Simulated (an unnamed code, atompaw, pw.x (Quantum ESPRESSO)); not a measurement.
## Equation-of-state test of one PAW (atompaw) potential (beryllium (Be))

- Element: Be
- Generator: atompaw 4.2.0.5
- Type: PAW
- Functional: LDA (PW92)
- Relativity: scalar-relativistic
- Frozen core: [He]
- Valence charge: 2
- Reference configuration: 2s2 2p0
- Partial waves: 2s (bound): rc 3.00 bohr; 2s channel at -0.05 Ry: rc 3.00 bohr; 2p (bound, empty): rc 3.00 bohr; 2p channel at 1.75 Ry: rc 3.00 bohr; 3d channel at 0.05 Ry: rc 3.00 bohr; 3d channel at 2.1 Ry: rc 3.00 bohr
- Local potential: bessel scheme, radius 2.05 bohr
- Core correction: smooth core density matched at 1.55 bohr
- Augmentation charge: besselshape compensation charge, radius 2.20 bohr; PAW radius 3.00 bohr; waves and projectors: custom rrkj gramschmidtortho

Atomic tests: cutoffs needed: 6 Ry and 6 Ry (the cutoffs (Ry, on a coarse ladder) from which the occupation-weighted sum of valence levels, in a spherical-Bessel basis at the reference potential, stays within 10 and 1 mRy of its value at 400 Ry); ghost test: no extra level below or beside the all-electron valence levels (s, p, d, f tested) (spherical-Bessel basis up to 400 Ry, 20 bohr box); lowest eigenvalue of the overlap operator: 0.64 (s channel).

Crystal test: bcc Be in pw.x 7.5, no spin, 18³ k-points, Fermi–Dirac smearing 0.01 Ry, cutoffs 40/400 Ry. The reference is all-electron LAPW (unnamed code) with the same functional, mesh and smearing; V0 and B0 come from Birch–Murnaghan fits to the pressures at five volumes. Errors are pseudo minus all-electron; Δ is the rms difference of the E(V) curves that follow from these fits, minima aligned, over ±6 % about the mean V0. Mesh and smearing are coarse, so the numbers serve the comparison and aren't converged zero-temperature values; the lattice is a test structure that the element need not adopt.

| V (Å³/atom) | P all-electron (GPa) | P pseudo (GPa) |
| --- | --- | --- |
| 7.090 | 7.22 | 12.16 |
| 7.276 | 3.34 | 7.97 |
| 7.463 | -0.13 | 4.26 |
| 7.650 | -3.25 | 0.96 |
| 7.836 | -6.04 | -1.98 |

All-electron: a0 = 2.461 Å (V0 = 7.46 Å³/atom), B0 = 132.0 GPa.

Pseudopotential: mean pressure error (GPa): +4.45; a0 (Å): 2.489; a0 error (%): +1.12; B0 error (%): -6.1; Δ (meV/atom): 7.1. The largest radius (3.00 bohr) exceeds half the bond length (2.01 bohr), so the spheres overlap, which is one possible source of error among others. This is a poor potential for the solid.

Question: At the middle volume, how do free energy and pressure move when the wave cutoff is lowered (ecutrho held at 400 Ry)?

Answer:

```csv
cutoff (Ry),shift of F (meV/atom),shift of P (GPa)
18,+1.0,+0.04
24,+0.5,-0.01
32,+0.2,-0.00
```

The run at the middle volume (195 k-points, 5 iterations) took about 3.7 s on one core of a shared host (Intel(R) Xeon(R) 6975P-C, 192 threads, 378 GiB, load 64).
